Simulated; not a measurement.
The computed numbers are results of LDA, scalar-relativistic (no spin polarisation) in a plane-wave PAW code at 420 eV, Γ-centred 10×10×8 mesh, 0.05 eV Gaussian smearing; PAW files: the program's generated set soft_2.

The calculation on XCuSi, where X is one element, gave:

* Space group: P-6m2 (No. 187)
* Conventional cell: a = 4.036 Å, b = 4.036 Å, c = 4.075 Å, α = 90.00°, β = 90.00°, γ = 120.00°
* Volume: 19.16 Å³/atom
* Band gap: zero (metallic)
* Density of states at the Fermi level: 1.2 states/(eV·atom)
* f electrons (orthogonalised atomic orbitals): X 0.50
* Formation energy from the elements (0 K, uncorrected): -0.64 eV/atom
* Bulk modulus (Birch–Murnaghan): 125 GPa
* Pressure derivative B0′: 3.7

Sites: X on 1a, Cu on 1f, Si on 1d.

Which element is X?
A. Ac
B. Th
C. Ra
D. Pa

B. X is Th, so the compound is ThCuSi.

The structure was built from a prototype; whether the compound forms in it isn't claimed.

For elements this heavy, spin–orbit coupling would shift levels and gaps; it isn't included here. The cell is a metal with an odd number of electrons, and spin polarisation wasn't tried.

Wall-clock times with 3 atoms in the input, where recorded: LDA fixed-volume relaxation (4 runs), 11 to 14 s each; LDA single point, 16 s. They ran on 4 threads (processor not recorded). The times give a sense of scale, and aren't a controlled comparison. The program was a development build.
